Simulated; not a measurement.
GeSe (wurtzite) at its r2SCAN geometry, run in a PAW code at 2 levels of theory. These are computed values for a spin-unpolarised cell that may be hypothetical; none is a measurement.

The HSE06 input:
```yaml
crystal:
  lattice:
    - [4.7590862551, 0.0, 0.0]
    - [-2.3795431275, 4.1214895957, 0.0]
    - [0.0, 0.0, 5.8306759998]
  atoms:
    - { symbol: Ge, position: [0.3333333333, 0.6666666667, -0.031796677] }
    - { symbol: Ge, position: [0.6666666667, 0.3333333333, 0.468203323] }
    - { symbol: Se, position: [0.3333333333, 0.6666666667, 0.406796677] }
    - { symbol: Se, position: [0.6666666667, 0.3333333333, 0.906796677] }
kpoints:
  mp_grid: { grid: [6, 6, 4] }
  band_path:
    path:
      - [0.0, 0.0, 0.0]
      - [0.5, 0.0, 0.0]
      - [0.3333333333, 0.3333333333, 0.0]
      - [0.0, 0.0, 0.5]
      - [0.5, 0.0, 0.5]
      - [0.3333333333, 0.3333333333, 0.5]
      - [0.223958, 0.388021, 0.0]
      - [-0.088542, 0.177083, 0.0]
    npoints: 1
hamiltonian:
  xc: hse06
scf:
  occupations: { method: fixed }
  n_extra_bands: 5
output:
  forces: true
  stress: true
  eigenvalues: true
  write_density: true
  write_potential: true
  elf: true
  volumetric_format: npy
```

Main results, then, where recorded, the levels near the gap in eV from the Fermi energy (columns number the bands from 0), one row a point of the path (Γ, M, K, A, L, H, M–K (0.67), K–Γ (0.73)):
```
Crystal: 4 atoms, lattice volume = 114.366 Å³
Symmetry: 12 space group operations
Space group: P63mc (ITA 186)
```
```
Basis set: ecut = 420 eV, 2197 PW (Γ)
Bands: 35, of which v1, the nominal top of the filled ones, is band 30 counted from 1 (29 counted from 0)
k-points: 21 of 144 (time reversal used)
Exchange kernel: α = 0.2500, screened, ω = 0.2079 Å⁻¹, Wigner–Seitz truncation, v(0) = 1046.8458 eV·Å³, q-mesh 6×6×4
hybrid outer 1: dexx = +1.817e-2 eV, tail = 1.45e-4 eV
hybrid outer 2: dexx = +1.425e-6 eV, tail = 6.18e-8 eV, Δε = 2.13e-3 eV, ΔF = 8.68e-3 eV/Å
hybrid outer 3: dexx = +9.243e-10 eV, tail = 1.24e-9 eV, Δε = 8.79e-5 eV, ΔF = 1.73e-4 eV/Å
Free energy (F): -19532.849905 eV
Fermi energy:    6.164608 eV
--- Forces (eV/Å), atoms counted from 1 ---
  atom   1  Ge      0.00000      0.00000    -0.03931
  atom   2  Ge      0.00000      0.00000    -0.03931
  atom   3  Se      0.00000      0.00000      0.03930
  atom   4  Se      0.00000      0.00000      0.03930
--- Stress (GPa, compression-positive) ---
        0.276466       0.000000       0.000000
        0.000000       0.276466       0.000000
        0.000000       0.000000      -0.167151
  P = ⅓ Tr σ = 0.1286 GPa (1.286 kbar)
```
```tsv
band_27	band_28	band_29	band_30	band_31	band_32
-2.621	-2.555	-2.555	1.306	1.306	3.431
-2.992	-2.408	-0.583	2.778	3.331	4.308
-3.520	-0.306	-0.306	2.830	2.830	3.071
-3.511	-2.044	-2.044	2.043	2.043	2.043
-2.977	-1.067	-1.067	1.771	1.771	3.746
-2.502	0.000	0.000	1.760	1.760	2.583
-3.424	-1.073	-0.008	2.407	3.135	3.400
-2.952	-2.645	-1.867	1.240	1.723	3.384
```

The HSE06 gap is indirect, 1.24 eV (H to K–Γ (0.73 of the way from K)), below the direct gap of 1.76 eV at H.

Question: In the first input these blocks are replaced (the band path and keys that only write files left aside):
```yaml
hamiltonian:
  xc: pbe0
```
What comes out?

Answer:
```
Basis set: ecut = 420 eV, 2197 PW (Γ)
Bands: 35, of which v1, the nominal top of the filled ones, is band 30 counted from 1 (29 counted from 0)
k-points: 21 of 144 (time reversal used)
hybrid outer 1: dexx = +2.724e-2 eV, tail = 1.72e-4 eV
hybrid outer 2: dexx = +2.409e-6 eV, tail = 9.01e-8 eV, Δε = 3.71e-3 eV, ΔF = 1.12e-2 eV/Å
hybrid outer 3: dexx = +2.582e-9 eV, tail = 1.64e-9 eV, Δε = 8.13e-5 eV, ΔF = 1.05e-4 eV/Å
Free energy (F): -19532.676382 eV
Fermi energy:    5.877722 eV
--- Forces (eV/Å), atoms counted from 1 ---
  atom   1  Ge      0.00000      0.00000    -0.01595
  atom   2  Ge      0.00000      0.00000    -0.01595
  atom   3  Se      0.00000      0.00000      0.01593
  atom   4  Se      0.00000      0.00000      0.01593
--- Stress (GPa, compression-positive) ---
        0.349977       0.000000       0.000000
        0.000000       0.349977       0.000000
        0.000000       0.000000      -0.202592
  P = ⅓ Tr σ = 0.1658 GPa (1.658 kbar)
```
```tsv
band_27	band_28	band_29	band_30	band_31	band_32
-2.703	-2.624	-2.624	1.930	1.930	4.080
-3.077	-2.506	-0.628	3.407	3.977	4.959
-3.619	-0.326	-0.326	3.433	3.433	3.702
-3.592	-2.103	-2.103	2.675	2.675	2.675
-3.056	-1.121	-1.121	2.381	2.381	4.391
-2.562	0.000	0.000	2.357	2.357	3.185
-3.521	-1.124	-0.020	3.002	3.768	4.027
-3.038	-2.717	-1.929	1.854	2.353	4.025
```
With PBE0 the valence top lies at H and the conduction bottom at K–Γ (0.73 of the way from K), 1.85 eV higher; the smallest vertical gap, at H, is 2.36 eV. The mean stress, +0.2 GPa, is small, and the program warns that its thresholds are loose for a hybrid's stress.

Totals of different functionals can't be compared.

The runs are scalar-relativistic, without spin-orbit coupling.

The meshes of the hybrids are coarse, so their gaps aren't converged to the digits shown.

Wall times with 4 atoms in the input: PBE band structure, 13 s; r2SCAN relaxation, 58 s; PBE relaxation, 2.7 min; PBE0 single point, 5.9 min; HSE06 single point, 6 min. They ran on 2 threads of Arm Neoverse V1. Launch command: `dft run input.yaml --threads 2 --pin off --max-ram 2211MiB --backend cpu --events-out ev --progress --plain --runs-dir out`. The times give a sense of scale, and aren't a controlled comparison. The hosts were shared, and the program was a development build.
